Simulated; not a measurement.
Computed with an electronic-structure code, DFT PBE, scalar-relativistic, plane waves, PAW. All cells share a 420 eV cutoff and Γ-centred k meshes spaced about 0.3 Å⁻¹ or finer (0.25 for metals, 2π included). No spin polarisation in the final relaxations.

All energies are static (0 K, no zero-point motion). All come from trial cells, and lower structures may exist.

Question: These unrelaxed guesses for Al₃BP₄ are each relaxed within their symmetry. Order them by the energy at which they end, lowest first.
1.

```
Al B P
1.0
     7.21000    0.00000    0.00000
     0.00000    6.25000    0.00000
     0.00000    0.00000    5.89000
Al B P
6 2 8
Direct
  0.50000 0.83000 0.00000
  0.75000 0.67000 0.50000
  0.25000 0.67000 0.50000
  0.00000 0.17000 0.50000
  0.25000 0.33000 0.00000
  0.75000 0.33000 0.00000
  0.00000 0.83000 0.00000
  0.50000 0.17000 0.50000
  0.00000 0.83000 0.36000
  0.25000 0.67000 0.87500
  0.75000 0.67000 0.87500
  0.50000 0.83000 0.37500
  0.50000 0.17000 0.86000
  0.75000 0.33000 0.37500
  0.25000 0.33000 0.37500
  0.00000 0.17000 0.87500
```

2.

```
Al B P
1.0
     3.61000    0.00000    0.00000
     0.00000    3.61000    0.00000
     0.00000    0.00000   10.20000
Al B P
3 1 4
Direct
  0.50000 0.50000 0.75000
  0.00000 0.00000 0.50000
  0.50000 0.50000 0.25000
  0.00000 0.00000 0.00000
  0.00000 0.50000 0.11000
  0.50000 0.00000 0.89000
  0.00000 0.50000 0.62500
  0.50000 0.00000 0.37500
```

3.

```
Al B P
1.0
     3.89690    0.00000    0.00000
     0.00000    7.78142    0.00000
     0.00000    0.00000    5.47817
Al B P
3 1 4
Cartesian
  0.0000 1.9793 5.4774
  1.9485 0.0000 2.7467
  0.0000 5.8021 5.4774
  1.9485 3.8907 2.7346
  1.9485 2.0039 4.0751
  0.0000 0.0000 1.3478
  1.9485 5.7775 4.0751
  0.0000 3.8907 1.4569
```

4.

```
Al B P
1.0
     5.28179    0.00000    0.00000
     0.00000    5.28179    0.00000
     0.00000    0.00000    5.28179
Al B P
3 1 4
Direct
  0.00000 0.50000 0.50000
  0.50000 0.50000 0.00000
  0.50000 0.00000 0.50000
  0.00000 0.00000 0.00000
  0.76239 0.76239 0.23761
  0.76239 0.23761 0.76239
  0.23761 0.76239 0.76239
  0.23761 0.23761 0.23761
```

Answer: 1 (ends in Pmn2_1, 0 meV/atom), 3 (ends in Pmm2, 41 meV/atom), 4 (ends in P-43m, 55 meV/atom), 2 (ends in P-4m2, 78 meV/atom).

With atoms moved at random, Pmn2_1 and Pmm2 came back. Without a clear test, and held by symmetry: P-43m and P-4m2.

Some candidate types were left out of the draw beforehand, so a known form may be missing.

Cost: 8 of the runs behind this (PBE cell relaxation; inputs of 8 to 16 atoms) took 5.3 to 83 s of wall time each (median 28 s), on one thread of Intel Xeon 6975P-C (Granite Rapids). Launch command: `dft run input.yaml --threads 1 --pin off --max-ram 2560MiB --backend cpu --events-out ev --progress --plain --runs-dir out`. The hosts were shared, so the times are rough. The program was a development build.
